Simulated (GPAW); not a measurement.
Wanted: an ASE script for a GPAW 26.7.0 run.

```yaml
Task: relaxation of cell and atoms
Functional: BLYP
Dispersion: D4
Potentials_or_basis: PAW data sets generated in the run's folder for this functional
Cutoff: 800 eV
Basis: pw
k_mesh: 10 × 10 × 10
Occupations: fermi-dirac, width 0.05 eV
Spin: no spin polarisation
Eigensolver: davidson
Maxiter: 150
Optimizer: LBFGS
Fmax: 0.02 eV/Å
Max_steps: 100
Convergence: density=1e-05 forces=0.0001
```

The structure of TiC lies in TiC.xyz:

```xyz
2
Lattice="3.0420856234 0.0000000000 0.0000000000 -1.5210428117 2.6345234303 0.0000000000 0.0000000000 0.0000000000 2.6979700000" Properties=species:S:1:pos:R:3 pbc="T T T"
Ti     0.0000000000      0.0000000000      1.3489850000
C     -0.0000000002      1.7563489536      0.0000000000
```

The cell was built by a generator and needn't be a form met in nature.

The input as run:

run.py

```python
from ase.calculators.mixing import SumCalculator
from ase.filters import FrechetCellFilter
from ase.io import read, write
from ase.optimize import LBFGS
from dftd4.ase import DFTD4
from gpaw import GPAW, PW, setup_paths

setup_paths.insert(0, '.')

atoms = read('TiC.xyz')

calc = GPAW(mode=PW(800),
            xc='BLYP',
            kpts={'size': (10, 10, 10), 'gamma': True},
            occupations={'name': 'fermi-dirac', 'width': 0.05},
            nbands=18,
            convergence={'density': 1e-05, 'forces': 0.0001},
            eigensolver='davidson',
            maxiter=150,
            txt='gpaw.txt')
atoms.calc = SumCalculator([calc, DFTD4(method='blyp')])
opt = LBFGS(FrechetCellFilter(atoms), trajectory='relax.traj', logfile='-')
done = opt.run(fmax=0.02, steps=100)
calc.write('gs.gpw')
write('result.traj', atoms)
print('Converged:', done)
print('Cell:', atoms.cell.cellpar().round(4))
print('Volume:', round(atoms.get_volume(), 4))
print(atoms.get_scaled_positions().round(5))
```

Potentials or basis: PAW data sets generated in the run's folder for this functional, pw.

Launch:

```console
$ gpaw-setup -f BLYP C Ti
$ OMP_NUM_THREADS=1 python run.py
```

Results of the run:

| Item | Value |
| --- | --- |
| Relaxed volume | 10.76 Å³/atom |
| Relaxed cell | a = 3.037 Å, b = 3.037 Å, c = 2.694 Å, α = 90.00°, β = 90.00°, γ = 120.00° |
| Space group after relaxing (to 0.05 Å) | P-6m2 (No. 187) |
| Energy gained by relaxing | 0.0 meV/atom |
| Ionic steps | 3 |
| Pressure after relaxing | 0.0 GPa |
| Band gap on the k mesh | none (metal or under the smearing width) |
| Dispersion energy per atom | -0.485 eV |

Caveat: the real-space grid changes only in steps as the cell moves; pairwise dispersion overbinds metals, which lowers pressure and volume.

Wall time 2.2 min on 1 thread of Arm Neoverse V1, with other jobs on the host, peak memory 0.32 GiB.
